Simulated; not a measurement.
Theory: DFT PBE, scalar-relativistic, plane waves, PAW. Settings: cutoff 420 eV, Γ-centred meshes spaced at most about 0.3 Å⁻¹, and about 0.25 Å⁻¹ or finer for metals (2π included), Gaussian smearing. No spin polarisation.

The zero of energy is the elements' standard structures at the same level (O₂ as a molecule); no fitted shifts are applied.

All energies are static (0 K, no zero-point motion). Only the structures computed here compete, so a lower one can exist.

A search for Be3ZnO gave 6 distinct relaxed structures. Coordination counts Be or Zn atoms around O (for each partner element, those within 1.25 times its shortest distance or 1.15 times the sum of covalent radii, where it is the nearest in units of that sum or under 1.3). Cells relaxed within their symmetry can be saddle points.

Task: What is the best candidate for Be3ZnO?

Result: The one with space group Cm (No. 8), reached from: a relaxed cell, shaken at random and relaxed again. It has a = 9.400 Å, b = 2.563 Å, c = 4.475 Å, β = 118.4°, 9.5 Å³/atom, no gap on the mesh. Be on its first site is surrounded by 2 O at 1.63 Å, 9 Be at 2.37–2.71 Å and 3 Zn at 2.47–2.60 Å; Be on its second site is surrounded by 1 O at 1.70 Å, 3 Be at 2.31–2.37 Å, 5 Be at 2.56–2.81 Å and 4 Zn at 2.57–2.60 Å; Zn has 10 Be at 2.47–2.60 Å, 2 Zn at 2.56 Å and 1 O at 2.64 Å; O has 4 Be at 1.63–1.70 Å, 2 O at 2.56 Å and 1 Zn at 2.64 Å; 1 more site not described. Its energy over the elements is −0.69 eV/atom. Whether it is stable depends on the other phases of the system, which aren't compared here. An observed structure of this formula, if there is one, may be missing.

```
CELL_PARAMETERS angstrom
4.70012 -1.28154 0.00000
4.70012 1.28154 0.00000
-2.12950 0.00000 3.93579
ATOMIC_POSITIONS crystal
Be 0.11273 0.11273 0.29795
Be 0.34370 0.34370 0.84220
Be 0.62636 0.62636 0.77734
Zn 0.86846 0.86846 0.37146
O 0.54965 0.54965 0.04439
```

Task: How much higher is the Pm-3m structure with 9.2 Å³/atom and coordination O 6 (reached from: CuNi3N type (Pm-3m))?

Result: 0.37 eV/atom. It has the antiperovskite type. It has no gap on its mesh.

Task: How much higher is the R3m structure with 11.1 Å³/atom and coordination O 3 (reached from: AgNO3 type (R3m))?

Result: 207 meV/atom. It has no gap on its mesh.
